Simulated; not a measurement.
Is this CdHg₃Se₄ structure a true minimum?

It was reached by relaxing an invented guess, and it needn't be the stable form of this composition.

All numbers below come from DFT PBE, scalar-relativistic, plane waves, PAW. Cutoff 420 eV; k points 8×8×4 on the computed 8-atom cell (Γ-centred); Gaussian smearing, width 0.10 eV; no spin polarisation.

The cell below (8 atoms, space group P-4m2 (No. 115)) is relaxed within its symmetry.

```xyz
8
Lattice="4.4199 0.0000 0.0000 0.0000 4.4199 0.0000 0.0000 0.0000 12.4648" Properties=species:S:1:pos:R:3 pbc="T T T"
Cd    0.0000    0.0000    0.0000
Hg    2.2099    2.2099    9.3662
Hg    0.0000    0.0000    6.2324
Hg    2.2099    2.2099    3.0986
Se    2.2099    0.0000   10.9360
Se    0.0000    2.2099    7.7994
Se    2.2099    0.0000    4.6654
Se    0.0000    2.2099    1.5288
```

For the test it was strained at random (σ = 1.5 % a component), the atoms were moved at random (σ = 0.10 Å), and all was relaxed again on a coarse 6×6×2 mesh (in the run’s order of axes) with 0.20 eV smearing, with no symmetry imposed.

These runs have no spin–orbit coupling, which can matter for Hg.

**Question.** What happens?

**Answer.** It returns, within 1 meV/atom of the unmoved cell on that mesh and with the same symmetry when read at 0.1 Å (P1 at 0.01 Å, so small strains and shifts remain). So it is stable against the distortions that fit this cell and that this random move excites. Modes that don't fit the cell aren't tested.

Wall-clock times with 8 atoms in the input, where recorded: PBE single point, 14 s; PBE cell relaxation (2 runs), 3.8 min each. They ran on one thread of Intel Xeon 6975P-C (Granite Rapids). Launch command: `dft run input.yaml --threads 1 --pin off --max-ram 2560MiB --backend cpu --events-out ev --progress --plain --runs-dir out`. The times give a sense of scale, and aren't a controlled comparison. The hosts were shared, and the program was a development build.
